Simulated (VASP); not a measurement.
# Au₂₇H: formation energy: interstitial H

Au₂₇H, defect, 28 atoms in the cell. PBE, supercell with a point defect; PAW potentials Au, H (PBE set).

Defect: interstitial H; Atoms relaxed: yes.

## Input

INCAR.step1:
```
  PREC = Accurate
  ENCUT = 350
  EDIFF = 1E-7
  ISMEAR = 1
  SIGMA = 0.15
  ALGO = Normal
  LREAL = False
  LASPH = True
  NELM = 100
  LWAVE = False
  LCHARG = False
  IBRION = 2
  NSW = 30
  ISIF = 3
  EDIFFG = -0.005
  KPAR = 4
```

INCAR.step2:
```
  PREC = Accurate
  ENCUT = 320
  EDIFF = 1E-6
  ISMEAR = 0
  SIGMA = 0.02
  ALGO = Normal
  LREAL = False
  LASPH = True
  NELM = 100
  LWAVE = False
  LCHARG = False
  IBRION = 2
  NSW = 20
  EDIFFG = -0.02
```

INCAR.step3:
```
  PREC = Accurate
  ENCUT = 320
  EDIFF = 1E-6
  ISMEAR = 1
  SIGMA = 0.15
  ALGO = Normal
  LREAL = Auto
  LASPH = True
  NELM = 100
  LWAVE = False
  LCHARG = False
  ISYM = 2
  KPAR = 2
  NCORE = 4
```

INCAR.step4, as INCAR.step3 but for:
```
- ISYM = 2
+ ISYM = 0
+ IBRION = 2
+ NSW = 60
+ EDIFFG = -0.04
+ NELMIN = 5
+ POTIM = 0.3
```

KPOINTS.step1:
```
k-points
0
Gamma
  14 14 14
```

KPOINTS.step2:
```
k-points
0
Gamma
  1 1 1
```

KPOINTS.step3:
```
k-points
0
Gamma
  2 2 2
```

POSCAR.step1:
```
Au
1.0
    0.0000000000      2.0350000000      2.0350000000
    2.0350000000      0.0000000000      2.0350000000
    2.0350000000      2.0350000000      0.0000000000
Au
1
Direct
    0.0000000000      0.0000000000      0.0000000000
```

POSCAR.step2:
```
H
1.0
    9.0000000000      0.0000000000      0.0000000000
    0.0000000000      9.5000000000      0.0000000000
    0.0000000000      0.0000000000     10.0000000000
H
2
Direct
    0.5000000000      0.5000000000      0.4625000000
    0.5000000000      0.5000000000      0.5375000000
```

POSCAR.step3:
```
Au
1.0
    0.0000000000      6.2213305021      6.2213305021
    6.2213305021      0.0000000000      6.2213305021
    6.2213305021      6.2213305021      0.0000000000
Au
27
Direct
    0.0000000000      0.0000000000      0.0000000000
    0.0000000000      0.0000000000      0.3333333330
    0.0000000000      0.0000000000      0.6666666670
    0.0000000000      0.3333333330      0.0000000000
    0.0000000000      0.3333333330      0.3333333330
    0.0000000000      0.3333333330      0.6666666670
    0.0000000000      0.6666666670      0.0000000000
    0.0000000000      0.6666666670      0.3333333330
    0.0000000000      0.6666666670      0.6666666670
    0.3333333330      0.0000000000      0.0000000000
    0.3333333330      0.0000000000      0.3333333330
    0.3333333330      0.0000000000      0.6666666670
    0.3333333330      0.3333333330      0.0000000000
    0.3333333330      0.3333333330      0.3333333330
    0.3333333330      0.3333333330      0.6666666670
    0.3333333330      0.6666666670      0.0000000000
    0.3333333330      0.6666666670      0.3333333330
    0.3333333330      0.6666666670      0.6666666670
    0.6666666670      0.0000000000      0.0000000000
    0.6666666670      0.0000000000      0.3333333330
    0.6666666670      0.0000000000      0.6666666670
    0.6666666670      0.3333333330      0.0000000000
    0.6666666670      0.3333333330      0.3333333330
    0.6666666670      0.3333333330      0.6666666670
    0.6666666670      0.6666666670      0.0000000000
    0.6666666670      0.6666666670      0.3333333330
    0.6666666670      0.6666666670      0.6666666670
```

POSCAR.step4:
```
HAu27
1.0
    0.0000000000      6.2213305021      6.2213305021
    6.2213305021      0.0000000000      6.2213305021
    6.2213305021      6.2213305021      0.0000000000
Au H
27 1
Direct
    0.0000000000      0.0000000000      0.0000000000
    0.0012296410      0.0028852350      0.3312517850
    0.0000000000      0.0000000000      0.6666666670
    0.9991079080      0.3365561170      0.9974523130
    0.9965923690      0.3322242460      0.3428329090
    0.0000000000      0.3333333330      0.6666666670
    0.0000000000      0.6666666670      0.0000000000
    0.0000000000      0.6666666670      0.3333333330
    0.0000000000      0.6666666670      0.6666666670
    0.3355354350      0.9980711520      0.9937955390
    0.3360980150      0.9892305990      0.3291541630
    0.3333333330      0.0000000000      0.6666666670
    0.3329154160      0.3317098860      0.9969138430
    0.3333333330      0.3333333330      0.3333333330
    0.3333333330      0.3333333330      0.6666666670
    0.3333333330      0.6666666670      0.0000000000
    0.3333333330      0.6666666670      0.3333333330
    0.3333333330      0.6666666670      0.6666666670
    0.6666666670      0.0000000000      0.0000000000
    0.6666666670      0.0000000000      0.3333333330
    0.6666666670      0.0000000000      0.6666666670
    0.6666666670      0.3333333330      0.0000000000
    0.6666666670      0.3333333330      0.3333333330
    0.6666666670      0.3333333330      0.6666666670
    0.6666666670      0.6666666670      0.0000000000
    0.6666666670      0.6666666670      0.3333333330
    0.6666666670      0.6666666670      0.6666666670
    0.1646574500      0.1662648230      0.1702832560
```

Commands (each step's output is kept before the next begins):
```
cat potpaw_PBE.64/Au/POTCAR > POTCAR
cp INCAR.step1 INCAR
cp KPOINTS.step1 KPOINTS
cp POSCAR.step1 POSCAR
mpirun -np 8 vasp_std > vasp.out
cat potpaw_PBE.64/H/POTCAR > POTCAR
rm WAVECAR CHG
cp INCAR.step2 INCAR
cp KPOINTS.step2 KPOINTS
cp POSCAR.step2 POSCAR
mpirun -np 4 vasp_gam > vasp.out
cat potpaw_PBE.64/Au/POTCAR > POTCAR
rm WAVECAR CHG
cp INCAR.step3 INCAR
cp KPOINTS.step3 KPOINTS
cp POSCAR.step3 POSCAR
mpirun -np 8 vasp_std > vasp.out
cat potpaw_PBE.64/Au/POTCAR potpaw_PBE.64/H/POTCAR > POTCAR
rm WAVECAR CHG
cp INCAR.step4 INCAR
cp POSCAR.step4 POSCAR
mpirun -np 8 vasp_std > vasp.out
```

## Result

- Formation energy (eV): 0.69
- Pressure added in the cell (GPa): 1.4

Elements' reference energies:

| Element | eV/atom |
|---|---|
| H | -3.367 |
| Au | -3.157 |

Supercell on the primitive cell's vectors: (3 0 0), (0 3 0), (0 0 3).

Limits: in a cell of 27 atoms the defect feels its images, and a larger cell can move the energy by tenths of an eV.

VASP 6.6.1 took 2061 s on 8 cores (Intel Xeon Platinum 8259CL @ 2.50GHz (Skylake/Cascade Lake)), a shared host.
